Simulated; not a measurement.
**Calculated with an electronic-structure code: ScCu2, settings compared**

The command:

```bash
dft run input.yaml --threads 1 --pin off --max-ram 2560MiB --backend cpu --events-out ev --progress --plain --runs-dir out
```

input.yaml:

```yaml
crystal:
  lattice:
    - [3.798049, 0.0, 0.0]
    - [0.0, 3.798049, 0.0]
    - [0.0, 0.0, 5.957763]
  atoms:
    - { symbol: Sc, position: [0.0, 0.5, 0.709] }
    - { symbol: Sc, position: [0.5, 0.0, 0.291] }
    - { symbol: Cu, position: [0.0, 0.0, 0.0] }
    - { symbol: Cu, position: [0.5, 0.5, 0.0] }
    - { symbol: Cu, position: [0.0, 0.5, 0.303] }
    - { symbol: Cu, position: [0.5, 0.0, 0.697] }
  symmetry: { tolerance: 0.0003 }
kpoints:
  mp_grid: { grid: [5, 5, 3], shift: [0, 0, 0] }
magnetization:
  spin_polarized: false
scf:
  occupations: { method: fermi_dirac }
hamiltonian:
  pseudopotentials: { kind: paw }
  xc: pbe
basis:
  ecutwfc: 420
output:
  forces: true
  stress: true
  eigenvalues: true
relax:
  max_steps: 40
  cell: {}
```

Origin of the cell: a known structure type with other elements, at an estimated volume, so it need not be a known compound.

The smearing width isn't typed, so it takes its default of 0.1 eV.

Output of this run (shortened):

```
SCF iter   1: F=—  HF=-30771.902067 eV  Δρ=3.32e-3  dr2=3.06e-2
SCF iter   2: F=—  HF=-30771.899158 eV  Δρ=2.19e-3  dr2=1.53e-2
SCF iter   3: F=—  HF=-30771.896837 eV  Δρ=1.18e-3  dr2=9.08e-4  defer=1
SCF iter   4: F=—  HF=-30771.896595 eV  Δρ=3.59e-4  dr2=1.79e-4
SCF iter   5: F=—  HF=-30771.896564 eV  Δρ=1.08e-4  dr2=2.83e-5  defer=1
SCF iter   6: F=—  HF=-30771.896503 eV  Δρ=3.47e-5  dr2=1.47e-6  defer=1
SCF iter   7: F=—  HF=-30771.896503 eV  Δρ=4.17e-5  dr2=9.89e-7  defer=1
SCF iter   8: F=-30771.896503 eV  HF=-30771.896503 eV  Δρ=5.03e-6  dr2=2.33e-8
relax step   1: F+E_penalty+E_count = -30771.896503 eV  Δ(F+E_penalty+E_count) = +0.000e0 eV  max|allowed force component| = 1.685e0 eV/Å  Δτ_max = 0.0000 Å  P = +17.014 GPa  Ω = 85.942 Å³  ( […]
relax step   2: F+E_penalty+E_count = -30773.051704 eV  Δ(F+E_penalty+E_count) = -1.155e0 eV  max|allowed force component| = 1.124e0 eV/Å  Δτ_max = 0.1590 Å  P = +2.434 GPa  Ω = 95.299 Å³  en […]
relax step   3: F+E_penalty+E_count = -30773.410752 eV  Δ(F+E_penalty+E_count) = -3.590e-1 eV  max|allowed force component| = 3.048e-1 eV/Å  Δτ_max = 0.1953 Å  P = -0.980 GPa  Ω = 97.811 Å³ […]
relax step   4: F+E_penalty+E_count = -30773.437396 eV  Δ(F+E_penalty+E_count) = -2.664e-2 eV  max|allowed force component| = 1.179e-1 eV/Å  Δτ_max = 0.0191 Å  P = -0.265 GPa  Ω = 96.994 Å³ […]
relax step   5: F+E_penalty+E_count = -30773.449663 eV  Δ(F+E_penalty+E_count) = -1.227e-2 eV  max|allowed force component| = 3.426e-2 eV/Å  Δτ_max = 0.0026 Å  P = -0.358 GPa  Ω = 96.827 Å³ […]
relax step   6: F+E_penalty+E_count = -30773.450521 eV  Δ(F+E_penalty+E_count) = -8.574e-4 eV  max|allowed force component| = 5.060e-3 eV/Å  Δτ_max = 0.0071 Å  P = +0.023 GPa  Ω = 96.437 Å³ […]
relax step   7: F+E_penalty+E_count = -30773.459889 eV  Δ(F+E_penalty+E_count) = -9.368e-3 eV  max|allowed force component| = 6.606e-3 eV/Å  Δτ_max = 0.0000 Å  P = +0.212 GPa  Ω = 96.437 Å³  stress off target by 5.01e-1 GPa […]
relax step   8: F+E_penalty+E_count = -30773.460626 eV  Δ(F+E_penalty+E_count) = -7.372e-4 eV  max|allowed force component| = 9.975e-3 eV/Å  Δτ_max = 0.0015 Å  P = -0.022 GPa  Ω = 96.615 Å³ […]
relax step   9: F+E_penalty+E_count = -30773.460657 eV  Δ(F+E_penalty+E_count) = -3.055e-5 eV  max|allowed force component| = 9.928e-3 eV/Å  Δτ_max = 0.0000 Å  P = -0.022 GPa  Ω = 96.615 Å³  stress off target by 4.66e-2 GPa […]
SCF 9 converged in 6 iterations: F = -30773.460657 eV  dr2 = 2.64e-11
basis re-selected at this cell: Δ(F+E_penalty+E_count) = -3.055e-5 eV, ΔP = -0.000 GPa vs the last step (what re-selecting the basis moved, of the pressure what is left beyond the Pulay corre […]
SCF converged after 6 iterations
Free energy (F): -30773.460657 eV
Harris-Foulkes:  -30773.460657 eV  (|F-HF|=4.00e-11)
Internal energy: -30773.304062 eV  (E = F + TS)
E sigma→0 (E₀):  -30773.382359 eV
Entropy (-TS):   -0.156595 eV (-26.099 meV/atom)
Fermi energy:    12.943276 eV
--- Per-component energies (eV) ---
  E_band       = -2006.336030
  E_kinetic    = 1720.319915
  E_local      = -22671.465034  (includes V_loc(G=0)·N_el)
  E_nonlocal   = 1707.388181
  E_hartree    = 9987.816051
  E_xc         = -568.049987
  E_vxc        = -722.025496  (∫ρ·V_xc dr)
  E_paw        = -8549.504020  (= ΣΔE_a)
  E_vpaw       = -2016.186449  (= ΣTr[D̂ρ^β])
  E_aug_tail   = 0.001232  (compensation charges beyond the density's cutoff)
  E_ewald      = -12399.810399
  E_smearing   = -0.156595  (= −TS)
  Σ components = -30773.460657   (vs F -30773.460657, Δ=0.00e0)
--- Forces (eV/Å), atoms counted from 1 ---
  atom   1  Sc     0.000000     0.000000    -0.002150
  atom   2  Sc     0.000000     0.000000     0.002150
  atom   3  Cu     0.000000     0.000000     0.000000
  atom   4  Cu     0.000000     0.000000    -0.000000
  atom   5  Cu    -0.000000     0.000000    -0.009928
  atom   6  Cu     0.000000     0.000000     0.009928
  max |Σ_I F_I| component: 0.00e0 eV/Å
--- Stress (GPa, compression-positive) ---
       -0.046622       0.000000       0.000000
        0.000000      -0.046622       0.000000
        0.000000       0.000000       0.028009
  P = ⅓ Tr σ = -0.0217 GPa (-0.217 kbar)
--- Relaxed structure (7 steps of the walk, 7 accepted, 2 SCFs on fresh bases) ---
  F+E_penalty+E_count = -30773.460657 eV   max|allowed force component| = 9.928e-3 eV/Å   (the final SCF, on the basis selected at the relaxed cell)
  cell:  # Å, volume = 96.6153 Å³
    - [3.831735, 0.0, 0.0]
    - [0.0, 3.831735, 0.0]
    - [0.0, 0.0, 6.580439]
  atoms:
    - { symbol: Sc, position: [0.0, 0.5, 0.668220] }
    - { symbol: Sc, position: [0.5, 0.0, 0.331780] }
    - { symbol: Cu, position: [0.0, 0.0, -7.825e-19] }
    - { symbol: Cu, position: [0.5, 0.5, -7.825e-19] }
    - { symbol: Cu, position: [0.0, 0.5, 0.245723] }
    - { symbol: Cu, position: [0.5, 0.0, 0.754277] }
```

The same input was run again with these changes:

1. `scf.algorithm` default → direct_min; `scf.convergence.dr2_threshold` default → 1.0e-06
2. `scf.n_extra_bands` default → 32
3. `scf.eigensolver.kind` default → davidson; `basis.precision` default → f64; `basis.ecutwfc` 420 → "44.1 Ry"
4. `kpoints.mp_grid.shift` [0, 0, 0] → [0.5, 0.5, 0.5]

```json
{"run": "base", "end": "converged", "SCF iterations": "67", "volume (Å³/atom)": "16.10", "max force component (eV/Å)": "0.010", "moment (μB)": "–", "ΔE(σ→0) (meV/atom)": "0"}
{"run": "1", "end": "converged", "SCF iterations": "53", "volume (Å³/atom)": "16.10", "max force component (eV/Å)": "0.002", "moment (μB)": "–", "ΔE(σ→0) (meV/atom)": "-0.01"}
{"run": "2", "end": "converged", "SCF iterations": "67", "volume (Å³/atom)": "16.10", "max force component (eV/Å)": "0.010", "moment (μB)": "–", "ΔE(σ→0) (meV/atom)": "0.00"}
{"run": "3", "end": "converged", "SCF iterations": "63", "volume (Å³/atom)": "16.10", "max force component (eV/Å)": "0.000", "moment (μB)": "–", "ΔE(σ→0) (meV/atom)": "-2.08"}
{"run": "4", "end": "converged", "SCF iterations": "77", "volume (Å³/atom)": "16.04", "max force component (eV/Å)": "0.001", "moment (μB)": "–", "ΔE(σ→0) (meV/atom)": "-12.51"}
```

Energies are compared only where functional, datasets, charge and starting cell are the same.

Caveats of the base run: no dispersion correction, so spacings can come out too large where layers or molecules are weakly bound; no moments, though an odd count or open d shells may carry them; the k mesh is coarse if the cell is a metal; the relaxation held the start's symmetry, so the end may be a saddle point.

Run 1: the SCF threshold is loose for forces.

The base run ran for 23 s of wall time on 1 CPU thread(s) of a shared host, from the program's own first density.
